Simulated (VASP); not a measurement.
CdTe: single point with PBE

**Experimental background.**

From a printed reference work, data compilation, for a bulk crystal of CdTe at 0 K: band gap 1.607 eV.

Crystal: CdTe.

```
CELL_PARAMETERS angstrom
0.00000 3.30950 3.30950
3.30950 0.00000 3.30950
3.30950 3.30950 0.00000
ATOMIC_POSITIONS crystal
Cd 0.00000 0.00000 0.00000
Te 0.25000 0.25000 0.25000
```

| Property | Result |
| --- | --- |
| Program | VASP 6.6.1 |
| Task | single point |
| Functional | PBE |
| Potentials or basis | VASP PAW PBE potentials, release 64 (Cd, Te) |
| Cutoff | 500 eV |
| k mesh | 10 × 10 × 10 |
| Occupations | gaussian, width 0.02 eV |
| Spin | no spin polarisation |

```yaml
Pressure: 0.1 GPa
Band_gap_on_the_k_mesh: 0.58 eV
```

Levels at points of the mesh, in eV from the valence-band top:
| k point | band 5 | band 6 | band 7 | band 8 | band 9 | band 10 | band 11 | band 12 | band 13 | band 14 |
| --- | --- | --- | --- | --- | --- | --- | --- | --- | --- | --- |
| (0.00, 0.00, 0.00) | -7.87 | -7.87 | 0.00 | 0.00 | 0.00 | 0.58 | 4.64 | 4.64 | 4.64 | 7.38 |
| (0.50, 0.00, 0.00) | -7.86 | -7.57 | -4.08 | -0.69 | -0.69 | 1.75 | 5.21 | 5.21 | 7.01 | 8.44 |
| (0.50, 0.50, 0.00) | -7.85 | -7.45 | -4.01 | -1.66 | -1.66 | 2.67 | 2.74 | 8.51 | 8.81 | 8.81 |

Run time: 41 s on 1 thread of Intel(R) Xeon(R) Processor (Emerald Rapids) (shared host), peak memory 0.23 GiB.

Against the measured gap of CdTe, 1.607 eV (0 K; a printed reference work, data compilation), the calculated 0.58 eV is off by -1.02 eV. So large a miss can be the level of theory's own, or it may mean another phase, state or a wrong row. Spin-orbit coupling on Cd, Te is left out. The value is that of PBE, without temperature or zero-point motion. Semilocal functionals fall short of measured gaps as a rule.

Caveat: semilocal functionals underestimate gaps, and a narrow one can read as zero; spin-orbit coupling is left out, which moves the levels of the heavy elements.
